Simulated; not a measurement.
# Notes on LaGa

```xyz
8
Lattice="4.5191 0.0000 0.0000 2.2596 -6.8228 0.0000 0.0000 0.0000 -6.6860" Properties=species:S:1:pos:R:3 pbc="T T T"
Ga    2.2596   -1.3365   -2.9705
Ga    4.5191   -5.4864   -6.3135
Ga    4.5191   -5.4864   -3.7155
Ga    2.2596   -1.3365   -0.3725
La    2.2596   -6.1641   -1.6715
La    4.5191   -0.6587   -5.0145
La    2.2596   -3.7437   -5.0145
La    4.5191   -3.0791   -1.6715
```

The numbers come from plane-wave PAW DFT: PBE, no spin polarisation, 420 eV, 8×8×5 Γ-centred k points, fermi-dirac occupations (width 0.1 eV). Nothing was relaxed.

(1) What is the formation energy?

(2) Is the cell too large or too small?

(3) Is there a gap?

(4) Where is the largest force?

(5) Describe some of the short contacts.

(6) How is the charge shared?

Origin: a known structure type with other elements, at an estimated volume, so it need not be a known compound. Caveats: f levels without a U or exact exchange are poorly placed.

Results:

(1) -0.55 eV an atom against the elements' usual phases (free molecules for gases, crystals otherwise, with no correction for O₂ or N₂), so it is bound against them; other compounds may still compete. Relaxing would lower it.

(2) The pressure is 5.5 GPa (compression positive), so with the atoms held at these fractions the cell would first expand. The principal stresses 4.5, 5.2, 6.7 GPa differ, so its shape would change too.

(3) It is a metal, with about 7.6 states/eV a cell as the mean within 0.25 eV of the Fermi level, mostly La d (53 %) and Ga p (33 %).

(4) The largest is on La5 (and as large on other atoms): 0.33 eV/Å, components (0.00, 0.33, 0.00). It makes 77° with the line to a nearest neighbour, Ga2 at 3.12 Å.

(5) Ga–Ga at 2.60 Å: least valence density 0.31 e/Å³ and ELF 0.50 there. La–Ga at 3.12 Å: least valence density 0.18 e/Å³ and ELF 0.24 there. La–La at 3.59 Å: least valence density 0.09 e/Å³ and ELF 0.05 there. These are pseudo-fields; inside the PAW spheres they differ from the all-electron ones.

(6) Bader charges in e: La +1.02 to +1.07, Ga -1.04. In the mean La gives up most and Ga takes most.

Timing: the run behind this (8 atoms in its input) needed 2.2 min of wall time on one thread of Arm Neoverse V2. Command: `dft run input.yaml --threads 1 --pin off --max-ram 2560MiB --backend cpu --events-out ev --progress --plain --runs-dir out`. The host was shared, and the program was a development build.
